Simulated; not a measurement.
**HfSn3O8: which arrangement of Hf and Sn?**

The calculation used DFT PBE, scalar-relativistic, plane waves, PAW. Settings: cutoff 420 eV, Γ-centred meshes spaced at most about 0.3 Å⁻¹ (2π included), Gaussian smearing. No spin polarisation.

Temperature and zero-point effects are left out. Each row is a relaxed arrangement of Hf and Sn on shared sites of the fluorite type. The column n gives the unlike atoms among the 12 nearest shared sites, averaged over those sites; energies count from the lowest row.

```
row       space group    source  atoms  n (of 12)  V (Å³/atom)  gap on mesh (eV)  ΔE (meV/atom)
  1     Cmmm (No. 65)  invented     12       5.00        11.28              0.75            0.0
  2   Pm-3m (No. 221)  invented     12       6.00        11.28              0.64              ?
  3  I4/mmm (No. 139)  invented     12       6.00        11.28              0.75            7.9
```

The cell of row 2:

```cif
data_structure
_symmetry_space_group_name_H-M 'Pm-3m'
_symmetry_Int_Tables_number 221
_cell_length_a 5.1349
_cell_length_b 5.1349
_cell_length_c 5.1349
_cell_angle_alpha 90.000
_cell_angle_beta 90.000
_cell_angle_gamma 90.000
_cell_volume 135.39
loop_
_atom_site_label
_atom_site_type_symbol
_atom_site_symmetry_multiplicity
_atom_site_Wyckoff_symbol
_atom_site_fract_x
_atom_site_fract_y
_atom_site_fract_z
_atom_site_occupancy
Hf1 Hf 1 b 0.50000 0.50000 0.50000 1
Sn1 Sn 3 d 0.00000 0.00000 0.50000 1
O1 O 8 g 0.25078 0.25078 0.74922 1
```

Question: Estimate the missing energy, and say where the row ranks.

Answer: 9.2 meV/atom, above row 3, the highest. The energy rises with n on the whole, though n alone doesn't fix it. Row 2: Hf is surrounded by 8 O at 2.22 Å; around Sn lie 8 O at 2.23 Å; O is surrounded by 1 Hf at 2.22 Å, 3 Sn at 2.23 Å and 6 O at 2.56–2.58 Å.

These runs have no spin–orbit coupling, which can matter for Hf. Kohn–Sham gaps at this level usually fall short of measured ones. The lowest form computed is outside the table: Cm, 177 meV/atom below the lowest row. Only small cells were tried; in real samples the shared sites are often disordered. Some candidate types were left out of the draw beforehand, so a known form may be missing.

Run times: 4 of the runs behind this (PBE cell relaxation; inputs of 12 atoms) took 51 s to 13 min of wall time each, on one thread of Intel Xeon at 2.5 GHz (Skylake/Cascade Lake). Launch command: `dft run input.yaml --threads 1 --pin off --max-ram 2560MiB --backend cpu --events-out ev --progress --plain --runs-dir out`. The hosts were shared with other jobs. The program was a development build.
